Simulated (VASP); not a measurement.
Base run

VASP input. INCAR
```
ISMEAR = -1
SIGMA = 0.02
ISIF = 2
LHFCALC = .TRUE.
GGA = PE
HFSCREEN = 0.20787
NBANDS = 15
LASPH = .TRUE.
LMAXMIX = 4
NELM = 60
LREAL = .FALSE.
EDIFF = 1E-8
ALGO = Normal
PREC = Accurate
ENCUT = 520.0
ISTART = 1
ICHARG = 0
NELMIN = 4
```

KPOINTS
```
mesh
0
Gamma
4 4 4
0 0 0
```

POSCAR
```
ZnO
1.0
     0.000000    2.310000    2.310000
     2.310000    0.000000    2.310000
     2.310000    2.310000    0.000000
Zn O
1 1
Direct
  0.000000 0.000000 0.000000
  0.250000 0.250000 0.250000
```

Potentials (PBE.64), in the order of POSCAR: Zn O

The WAVECAR comes from an earlier, cheaper step on the same cell.

VASP prints the stress at a fixed plane-wave basis, so it holds the Pulay stress of this cutoff.

It gives a pressure of -3.29 GPa, with a gap of 2.29 eV on the mesh.

Question: What changes with HFRCUT = -1?

Answer: The pressure increases by 0.02 GPa, the gap doesn't move by more than 0.01 eV, and the free energy changes by +0.46 meV/atom.

This cubic structure is a model: it isn't the usual form of the substance at ambient conditions, and such phases are metastable or hypothetical. A gap read on the mesh is an upper bound of this method's gap, since the mesh can miss a band edge. The k-mesh is modest, so these values aren't fully converged in k. Potentials made with PBE were used with another functional.

Cost: of two timed runs behind this (inputs of 2 atoms), the shorter needed 88 s of wall time and the longer 94 s, on one MPI rank (processor not recorded). Launch command: `vasp_std`. The hosts were shared, so the times are rough.
